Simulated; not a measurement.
## Na4TiO3: a first pass over candidate cells

These are results of DFT PBE, scalar-relativistic, plane waves, PAW, not measurements. Each cell gets a short relaxation within its symmetry: 420 eV, a coarse mesh through Γ, smearing of 0.15 eV, at most 16 steps to 0.08 eV/Å and 0.8 GPa. Magnetic atoms start with parallel moments. Energies are free energies per atom, good to about 0.1 eV/atom between metallic cells, end volumes are rough, and groups of ends are read at 0.1 Å.

The candidates are structure types from databases with the species swapped, cells proposed by chemical analogy and random cells on Wyckoff sites, with guessed sizes. Not shown: 5 further candidates, unfinished, in doubt or set aside.

| # | made from | sites | V start (Å³/atom) |
| --- | --- | --- | --- |
| 1 | random sites (P6mm) | Na 2b, 2b; Ti 1a; O 3c | 14.8 |
| 2 | random sites (P6/mmm) | Na 4h; Ti 1a; O 2c, 1b | 17.2 |
| 3 | Li3SbS4 cell (P-43m) | Na 4e; Ti 1a; O 3d | 20.6 |
| 4 | random sites (P6/mmm) | Na 2d, 2c; Ti 1a; O 3f | 16.7 |
| 5 | random sites (Cmmm) | Na 4e, 2a, 2d; Ti 2b; O 4h, 2c | 15.4 |
| 6 | random sites (P-4m2) | Na 4j; Ti 1b; O 1c, 2g | 18.9 |
| 7 | random sites (P4/mmm) | Na 4i; Ti 1d; O 1b, 1c, 1a | 16.6 |
| 8 | Sm3ErS4 cell (Pmmm) | Na 1g, 2s, 1e; Ti 1a; O 2t, 1c | 13.5 |
| 9 | ZnCd3S4 cell (P-43m) | Na 4e; Ti 1a; O 3c | 16.3 |
| 10 | random sites (P-6m2) | Na 1d, 1e, 2g; Ti 1a; O 1f, 2g | 18.9 |
| 11 | CsZn4P3 cell (P4/mmm) | Na 4i; Ti 1b; O 2h, 1a | 15.5 |
| 12 | Mg3VO4 cell (Pm-3m) | Na 3d, 1b; Ti 1a; O 3c | 12.5 |
| 13 | proposed by analogy (I4/mcm) | Na 16l; Ti 4c; O 8h, 4a | 14.7 |
| 14 | random sites (Im-3m) | Na 8c; Ti 2a; O 6b | 17.3 |
| 15 | AlCr3B4 cell (Pmmm) | Na 2r, 2t; Ti 1h; O 2q, 1b | 13.0 |
| 16 | proposed by analogy (P4/mmm) | Na 2e, 2h; Ti 1a; O 2f, 1d | 14.7 |
| 17 | random sites (I4/mmm) | Na 8f; Ti 2a; O 4d, 2b | 15.1 |
| 18 | random sites (Pm-3m) | Na 1b, 3c; Ti 1a; O 3d | 16.5 |

Question: Which candidates end lowest after the short relaxation, and how do the others rank?

Answer: The lowest end has space group P4/mmm (No. 123) and 15.9 Å³/atom; only candidate 16 reaches it. The lowest start before relaxing, candidate 16, is that one.

| # | E start (eV/atom) | E end (eV/atom) | end group | V end (Å³/atom) | finished | same end as |
| --- | --- | --- | --- | --- | --- | --- |
| 16 | 0.03 | 0.00 | P4/mmm | 15.9 | yes | - |
| 15 | 1.22 | 0.26 | Pmmm | 13.5 | stopped early | - |
| 13 | 0.54 | 0.34 | I4/mcm | 12.7 | yes | - |
| 6 | 0.94 | 0.49 | P-4m2 | 16.8 | yes | - |
| 18 | 0.70 | 0.54 | Pm-3m | 12.8 | yes | - |
| 3 | 1.40 | 0.57 | P-43m | 14.2 | yes | - |
| 11 | 0.88 | 0.64 | P4/mmm | 13.2 | yes | - |
| 10 | 1.55 | 0.68 | P-6m2 | 23.1 | yes | - |
| 2 | 1.24 | 0.77 | P6/mmm | 13.1 | yes | - |
| 7 | 2.36 | 0.92 | P4/mmm | 15.3 | yes | - |
| 1 | 2.73 | 0.93 | P6mm | 17.1 | stopped early | - |
| 5 | 2.22 | 0.98 | Cmmm | 17.4 | stopped early | - |
| 8 | 1.68 | 1.12 | Pmmm | 15.6 | yes | - |
| 9 | 2.10 | 1.30 | P-43m | 19.4 | yes | - |
| 14 | 1.43 | 1.35 | Im-3m | 13.8 | yes | - |
| 17 | 1.38 | 1.37 | I4/mmm | 14.4 | yes | - |
| 12 | 1.61 | 1.52 | Pm-3m | 15.5 | yes | - |
| 4 | 2.42 | 1.56 | P6/mmm | 24.1 | yes | - |

Energies count from the lowest end; groups are read at 0.1 Å. Cells stopped early, at the step cap or the time limit, are upper bounds. Ends are matched loosely, so a merged end can be a slightly distorted copy, and ends listed apart can be strained forms of one structure.

Other magnetic orders may lie lower. The runs shown took about 28 CPU minutes on Intel(R) Xeon(R) Processor @ 2.70GHz, a shared host. Some structure types and database cells were kept out of the candidates from the start, so a known form may be missing.
